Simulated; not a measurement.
Theory: DFT PBE, scalar-relativistic, plane waves, PAW. All cells share a 420 eV cutoff and Γ-centred k meshes spaced at most about 0.3 Å⁻¹ (about 0.25 or finer for metals, 2π included). No spin polarisation.

All energies are static (0 K, no zero-point motion).

Two relaxed structures of In3O:

A. Space group P4/mbm (No. 127), tetragonal, a = 7.873 Å, c = 3.164 Å. In on a site of symmetry m2m has 2 O at 2.28 Å and 4 In at 3.01–3.16 Å; around In on a site of symmetry 4/m lie 6 In at 3.01–3.16 Å; O has 4 In at 2.28 Å.

B. Space group P3m1 (No. 156), trigonal, a = 3.369 Å, c = 9.244 Å. Around In on its first site lie 1 In at 2.95 Å and 9 In at 3.37–3.44 Å; In on its second site is surrounded by 3 O at 2.20 Å, 1 In at 2.95 Å, 6 In at 3.37 Å and 3 In at 3.97 Å; In on its third site has 3 O at 3.12 Å, 9 In at 3.37–3.44 Å and 3 In at 3.97 Å; O is surrounded by 3 In at 2.20 Å and 3 In at 3.12 Å.

Problem. Which form is favoured at zero pressure, and by what margin per atom?

Solution. B is lower, by 47 meV/atom. A has space group P4/mbm (No. 127), 24.5 Å³/atom and no gap on its mesh; B has space group P3m1 (No. 156), 22.7 Å³/atom and no gap. Counting In atoms around O (those within 1.25 times the shortest such distance or 1.15 times the sum of covalent radii), A has O 4 and B has O 3. The denser one is the lower, and pressure would at first widen the difference. Both come from invented guesses. The lowest form computed isn't among them: it has space group Cm (No. 8), 22.9 Å³/atom and lies 61 meV/atom below the best shown.

In P3m1 an odd number of electrons in the primitive cell allows no gap without spin; a larger cell or a magnetic state could open one. Cells relaxed within their symmetry can be saddle points. Some structure types and database cells were kept out of the candidates from the start, so a known form may be missing.
